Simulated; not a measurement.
**NbRu3: reading a single point**

```yaml
crystal:
  lattice:
    - [0.00000, 3.85027, 0.00000]
    - [3.85027, 0.00000, 0.00000]
    - [1.92514, 1.92514, -3.91107]
  atoms:
    - { symbol: Nb, position: [0.00000, 0.00000, 0.00000] }
    - { symbol: Ru, position: [0.75000, 0.25000, 0.50000] }
    - { symbol: Ru, position: [0.25000, 0.75000, 0.50000] }
    - { symbol: Ru, position: [0.50000, 0.50000, 0.00000] }
```

Method: PBE, no spin polarisation; PAW, plane waves to 420 eV, 10×10×10 Γ-centred mesh, fermi-dirac occupations (width 0.0276 eV), atoms fixed.

(1) What do density and ELF say about some of the short contacts?

(2) What does the stress say?

(3) Are the atoms at rest?

(4) Metal or insulator?

Origin: a known structure type with other elements, at an estimated volume, so it need not be a known compound.

## Answers

(1) Nb–Ru at 2.72 Å: least valence density 0.36 e/Å³ and ELF 0.25 there. Ru–Ru at 2.72 Å: least valence density 0.38 e/Å³ and ELF 0.31 there. These are pseudo-fields; inside the PAW spheres they differ from the all-electron ones.

(2) The pressure is 6.0 GPa (compression positive), so with the atoms held at these fractions the cell would first expand.

(3) The forces vanish by the symmetry of the sites.

(4) It is a metal, with about 4.5 states/eV a cell as the mean within 0.25 eV of the Fermi level, mostly Ru d (74 %) and Nb d (17 %).

The run behind this (4 atoms in its input) took 28 s on one thread (processor not recorded). The program was a development build.
